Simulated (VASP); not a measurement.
Crystal: Pd (an interface model).

```
CELL_PARAMETERS angstrom
2.78495 0.00000 0.00000
-1.39248 2.41184 0.00000
0.00000 0.00000 25.08041
ATOMIC_POSITIONS crystal
Pd 0.00000 0.00000 0.00045
Pd 0.33333 0.66667 0.09169
Pd 0.66667 0.33333 0.18229
Pd 0.00000 0.00000 0.27301
Pd 0.33333 0.66667 0.36373
Pd 0.66667 0.33333 0.45455
Pd 0.00000 0.00000 0.54536
Pd 0.33333 0.66667 0.63608
Pd 0.66667 0.33333 0.72680
Pd 0.00000 0.00000 0.81740
Pd 0.33333 0.66667 0.90864
```

The cell was built by a generator and needn't be a form met in nature.

Base run:

```yaml
Program: VASP 6.6.1
Functional: PBE
Potentials_or_basis: VASP PAW PBE potentials, release 64 (Pd)
Cutoff: 520 eV
k_mesh: 19 × 19 × 4
Occupations: methfessel-paxton, width 0.1 eV
Spin: no spin polarisation
```

Its results: band gap on the k mesh none (metal or under the smearing width); pressure -0.1 GPa; largest force 0.009 eV/Å.

Question: The run is repeated on the same cell with these changes: occupations from methfessel-paxton, width 0.1 eV to gaussian, width 0.6 eV. What comes out?

Answer: Band gap on the k mesh none (metal or under the smearing width); pressure 1.2 GPa; largest force 0.039 eV/Å.

Not every run made on this cell is shown here.

Of two timed runs behind this (PBE single point; inputs of 11 atoms), the shorter took 3.8 min of wall time and the longer 6 min, on 8 MPI ranks of AMD EPYC 9R45 (Zen 5). Launch command: `mpirun -np 8 vasp_std > vasp.out`. The hosts were shared with other jobs.
